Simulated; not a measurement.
All numbers below come from an electronic-structure code, DFT PBE, scalar-relativistic, plane waves, PAW. All cells share a 420 eV cutoff and Γ-centred k meshes spaced at most about 0.3 Å⁻¹ (about 0.25 or finer for metals, 2π included). No spin polarisation.

Each guess is relaxed in cell and atoms at zero pressure, on a coarse mesh first where it starts far from rest and then on a converged one. The steps can't lower the symmetry of the start, but it can rise. Energies are static (0 K, no zero-point motion).

Two unrelaxed guesses for Lu2AlN3:

A.

Space group R-3m:H (No. 166). a = 5.126 Å, b = 5.126 Å, c = 12.284 Å, α = 90.00°, β = 90.00°, γ = 120.00°
| atom | site | symmetry | x | y | z |
| --- | --- | --- | --- | --- | --- |
| Lu | 6c | 3m | 0.3333 | 0.6667 | 0.2912 |
| Al | 3a | -3m | 0.0000 | 0.0000 | 0.0000 |
| N | 9d | .2/m | 0.8333 | 0.1667 | 0.1667 |

B.

Space group P-6m2 (No. 187). a = 4.370 Å, b = 4.370 Å, c = 6.780 Å, α = 90.00°, β = 90.00°, γ = 120.00°
| atom | site | symmetry | x | y | z |
| --- | --- | --- | --- | --- | --- |
| Lu | 2i | 3m. | 0.6667 | 0.3333 | 0.3406 |
| Al | 1a | -6m2 | 0.0000 | 0.0000 | 0.0000 |
| N | 2i | 3m. | 0.6667 | 0.3333 | 0.8686 |
| N | 1d | -6m2 | 0.3333 | 0.6667 | 0.5000 |

Question: Where do they end, and which end is lower?

Answer: A ends lower, by 0.33 eV/atom. A: R-3m at 15.5 Å³/atom → R-3m at 13.2 Å³/atom; B: P-6m2 at 18.7 Å³/atom → P-6m2 at 13.9 Å³/atom. Counting N atoms around Al and Lu (those within 1.25 times the shortest such distance or 1.15 times the sum of covalent radii; a plus sign parts nearer from farther groups), the end of A has Lu 3, Al 6 and the end of B has Lu 1+3, Al 6. The end of B holds N–N pairs (shortest 1.54 Å); in the end of A the shortest N–N distance is 2.86 Å. End of A. Conventional cell: a = 5.712 Å, c = 8.420 Å. Lu is surrounded by 3 N at 2.12 Å, 1 Al at 2.73 Å, 1 Lu at 2.96 Å, 6 N at 3.22 Å, 3 Al at 3.30 Å and 3 Lu at 3.30 Å; Al has 6 N at 2.17 Å, 2 Lu at 2.73 Å and 6 Lu at 3.30 Å; N is surrounded by 2 Lu at 2.12 Å and 2 Al at 2.17 Å. End of B. Conventional cell: a = 3.318 Å, c = 8.731 Å. Lu has 1 N at 2.13 Å and 3 N at 2.41 Å; around Al lie 6 N at 2.07 Å; N on a site of symmetry 3m has 1 N at 1.54 Å, 3 Al at 2.07 Å and 1 Lu at 2.13 Å; 1 more site not described.

Ends held by symmetry can be saddle points.
